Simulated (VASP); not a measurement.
# B6As (P6/mmm) in VASP: reference runs

Reference runs on B6As: the cell as given.

Everything below comes from runs of VASP 6.6.1. Logs are shortened: lines on timing, memory, paths and dates and some standing lists are left out, and cuts for length are marked.

## (1) The structure

The structure is hexagonal, space group P6/mmm (No. 191). The conventional cell has a = 4.262 Å, b = 4.262 Å, c = 3.611 Å, α = 90.00°, β = 90.00°, γ = 120.00°. B (site symmetry m2m) is surrounded by 3 B at 1.42 Å. As (site symmetry 6/mmm) is surrounded by 12 B at 2.30 Å.

The cell was built by a generator and needn't be a form met in nature.

## (2) Single point, PBE

The input, INCAR:

```
SYSTEM = B6As
  ALGO = Normal
  EDIFF = 1E-7
  ENCUT = 520
  GGA = PE
  ISIF = 2
  ISMEAR = -1
  LASPH = .True.
  LCHARG = .False.
  LREAL = .False.
  LWAVE = .False.
  NBANDS = 20
  NELM = 80
  PREC = Accurate
  SIGMA = 0.05
```

The input, KPOINTS:

```
k-points
0
Gamma
  7 7 7
  0 0 0
```

The input, POSCAR:

```
B6As
1.0
    4.2620692300      0.0000000000      0.0000000000
   -2.1310346200      3.6910602300      0.0000000000
    0.0000000000      0.0000000000      3.6114891500
B As
6 1
Direct
    0.0000000000      0.3336124100      0.5000000000
    0.6663875900      0.6663875900      0.5000000000
    0.3336124100      0.0000000000      0.5000000000
    0.0000000000      0.6663875900      0.5000000000
    0.3336124100      0.3336124100      0.5000000000
    0.6663875900      0.0000000000      0.5000000000
    0.0000000000      0.0000000000      0.0000000000
```

Potentials or basis: VASP PAW PBE potentials, release 64 (B, As).

Started as:

```console
> cat potpaw_PBE.64/B/POTCAR potpaw_PBE.64/As/POTCAR > POTCAR
> mpirun -np 1 vasp_std > vasp.out
```

OUTCAR:

```text
SYSTEM = B6As
   EDIFF = 1E-7
   ENCUT = 520
   GGA = PE
   ISIF = 2
   ISMEAR = -1
   LASPH = .True.
   LREAL = .False.
   NELM = 80
   PREC = Accurate

 ion  position               nearest neighbor table
   1  0.000  0.334  0.500-   4 1.42   5 1.42   6 1.42   7 2.30   7 2.30
   2  0.666  0.666  0.500-   5 1.42   4 1.42   6 1.42   7 2.30   7 2.30
   3  0.334  0.000  0.500-   6 1.42   4 1.42   5 1.42   7 2.30   7 2.30
   4  0.000  0.666  0.500-   1 1.42   2 1.42   3 1.42   7 2.30   7 2.30
   5  0.334  0.334  0.500-   2 1.42   1 1.42   3 1.42   7 2.30   7 2.30
   6  0.666  0.000  0.500-   3 1.42   1 1.42   2 1.42   7 2.30   7 2.30
   7  0.000  0.000  0.000-   3 2.30   6 2.30   3 2.30   6 2.30   2 2.30   5 2.30   5 2.30   2 2.30
                             4 2.30   4 2.30   1 2.30   1 2.30

  LATTYP: Found a hexagonal cell.
 ALAT       =     4.2620692300
 C/A-ratio  =     0.8473558159

  Lattice vectors:

 A1 = (   4.2620692300,   0.0000000000,   0.0000000000)
 A2 = (  -2.1310346200,   3.6910602300,   0.0000000000)
 A3 = (   0.0000000000,   0.0000000000,   3.6114891500)

Analysis of symmetry for initial positions (statically):
=====================================================================
 Subroutine PRICEL returns:
 Original cell was already a primitive cell.

 Routine SETGRP: Setting up the symmetry group for a
 hexagonal supercell.

 Subroutine GETGRP returns: Found 24 space group operations
 (whereof 24 operations were pure point group operations)
 out of a pool of 24 trial point group operations.

The static configuration has the point symmetry D_6h.

Analysis of symmetry for dynamics (positions and initial velocities):
=====================================================================
 Subroutine PRICEL returns:
 Original cell was already a primitive cell.

 Routine SETGRP: Setting up the symmetry group for a
 hexagonal supercell.

 Subroutine GETGRP returns: Found 24 space group operations
 (whereof 24 operations were pure point group operations)
 out of a pool of 24 trial point group operations.

The dynamic configuration has the point symmetry D_6h.

 Subroutine INISYM returns: Found 24 space group operations
 (whereof 24 operations are pure point group operations),
 and found     1 'primitive' translations

----------------------------------------------------------------------------------------

[... 106 lines left out ...]
   IBRION =     -1    ionic relax: 0-MD 1-quasi-New 2-CG
   NFREE  =      0    steps in history (QN), initial steepest desc. (CG)
   ISIF   =      2    stress and relaxation
   ISYM   =      2    0-nonsym 1-usesym 2-fastsym
   POTIM  = 0.5000    time-step for ionic-motion
   TEBEG  =    0.0;   TEEND  =   0.0 temperature during run
   PSTRESS=    0.0 pullay stress
   NELECT =      23.0000    total number of electrons
   NUPDOWN=      -1.0000    fix difference up-down
   EMIN   =  10.00;   EMAX   =-10.00  energy-range for DOS
   EFERMI =   0.00;   METHOD = LEGACY
   ISMEAR =    -1;   SIGMA  =   0.05  broadening in eV -4-tet -1-fermi 0-gaus
   EFERMI_NEDOS =   21; number of points for ismear=-14 and -15
   IALGO  =     38    algorithm
   IMIX   =      4    mixing-type and parameters
     AMIX     =   0.40;   BMIX     =  1.00
     AMIX_MAG =   1.60;   BMIX_MAG =  1.00
  volume/ion in A,a.u.               =       8.12        54.77
  Fermi-wavevector in a.u.,A,eV,Ry     =   1.211058  2.288567 19.955127  1.466660
  Thomas-Fermi vector in A             =   2.346585
   LORBIT       =      0    0 simple, 1 ext, 2 COOP (PROOUT), +10 PAW based schemes
   GGA     = PE    functional components
   LHFCALC =     F    Hartree Fock is set to
   AEXX    =    0.0000 exact exchange contribution
   IVDW    =     0    specifies the selected vdW correction
   LEPSILON=     F    determine dielectric tensor
   LRPA    =     F    only Hartree local field effects (RPA)
 non-spin polarized calculation
  energy-cutoff  :      520.00
  volume of cell :       56.81
 maximum number of plane-waves:      1540
 NGX is ok and might be reduce to    32
   NGX = 15   NGY = 15   NGZ = 13

 number of electron      23.0000001 magnetization

 Free energy of the ion-electron system (eV)
  ---------------------------------------------------
  ext. energy  EPLUGINS =         0.00000000
  ---------------------------------------------------
  free energy    TOTEN  =       -29.88464657 eV

  energy without entropy =      -29.87277019  energy(sigma->0) =      -29.87870838

 E-fermi :   6.1799     XC(G=0): -11.2882

 val. band max:        6.1306431765   @ k =   0.1429   0.0000   0.4286
 cond. band min:       6.1884382717   @ k =   0.2857   0.0000   0.4286
 fundamental gap:      0.0577950952
 Fermi energy:         6.1798881434

 k-point     1 :       0.0000    0.0000    0.0000
  band No.  band energies     occupation
      1     -10.2685      2.00000
      2      -2.8143      2.00000
      3      -1.8259      2.00000
      4      -1.8259      2.00000
      5      -1.1074      2.00000
      6      -0.4770      2.00000
[... 541 lines left out ...]
     19      16.8185      0.00000
     20      17.2362      0.00000

 [... further k-points ...]

------------------------ aborting loop because EDIFF is reached ----------------------------------------

  FORCE on cell =-STRESS in cart. coord.  units (eV):
  Direction    XX          YY          ZZ          XY          YZ          ZX
  --------------------------------------------------------------------------------------
  -------------------------------------------------------------------------------------
  Total       59.2195922     59.2195923      5.0645390     -0.0000001      0.0000000      0.0000000
  in kB     1670.0060655   1670.0060692    142.8211594     -0.0000023      0.0000000      0.0000000
  external PRESSURE =    1160.9444314 kB  Pullay stress =       0.0000000 kB

 VOLUME and BASIS-vectors are now :
 -----------------------------------------------------------------------------
  energy-cutoff  :      520.00
  volume of cell :       56.81
      direct lattice vectors                 reciprocal lattice vectors
     4.262069230  0.000000000  0.000000000     0.234627817  0.135462434  0.000000000
    -2.131034620  3.691060230  0.000000000     0.000000000  0.270924866  0.000000000
     0.000000000  0.000000000  3.611489150     0.000000000  0.000000000  0.276894090

 POSITION                                       TOTAL-FORCE (eV/Angst)
 -----------------------------------------------------------------------------------
     -0.71094      1.23138      1.80574        -0.081112      0.140489      0.000000
      1.42010      2.45968      1.80574        -0.081112     -0.140489     -0.000000
      1.42188      0.00000      1.80574         0.162223      0.000000      0.000000
     -1.42010      2.45968      1.80574         0.081112     -0.140489     -0.000000
      0.71094      1.23138      1.80574         0.081112      0.140489      0.000000
      2.84019      0.00000      1.80574        -0.162223      0.000000     -0.000000
      0.00000      0.00000      0.00000         0.000000      0.000000     -0.000000
 -----------------------------------------------------------------------------------
    total drift:                               -0.000000      0.000000      0.000000

  FREE ENERGIE OF THE ION-ELECTRON SYSTEM (eV)
  ---------------------------------------------------
  free  energy   TOTEN  =       -29.8846465685 eV

  energy  without entropy=      -29.8727701866  energy(sigma->0) =      -29.87870838
```

stdout:

```text
POSCAR found type information on POSCAR B As
 POSCAR found :  2 types and       7 ions
 scaLAPACK will be used
 LDA part: xc-table for (Slater+PW92), standard interpolation
 POSCAR, INCAR and KPOINTS ok, starting setup
 FFT: planning ... GRIDC
 FFT: planning ... GRID_SOFT
 FFT: planning ... GRID
 WAVECAR not read
 entering main loop
```

It took 28 s on 1 thread of Intel Xeon Platinum 8259CL at 2.50GHz (Skylake/Cascade Lake), shared host; peak memory 0.18 GiB.

Results:

```yaml
Free_energy: -29.8846 eV
Pressure: 116.1 GPa
Largest_force: 0.162 eV/Å
Band_gap_on_the_k_mesh: none (metal or under the smearing width)
```

Forces on the atoms (eV/Å):
```
B   -0.081  0.140  0.000
B   -0.081 -0.140  0.000
B    0.162  0.000  0.000
B    0.081 -0.140  0.000
B    0.081  0.140  0.000
B   -0.162  0.000  0.000
As   0.000  0.000  0.000
```

Stress tensor (GPa, compression positive):
```
167.00   0.00   0.00
  0.00 167.00   0.00
  0.00   0.00  14.28
```

Levels at points of the mesh, in eV from the Fermi level:
```tsv
k point	band 8	band 9	band 10	band 11	band 12	band 13	band 14	band 15
(0.00, 0.00, 0.00)	-5.87	-4.47	1.96	1.96	2.69	2.69	2.86	2.86
```

Caveat: the pressure on the cell as given is tens of GPa.
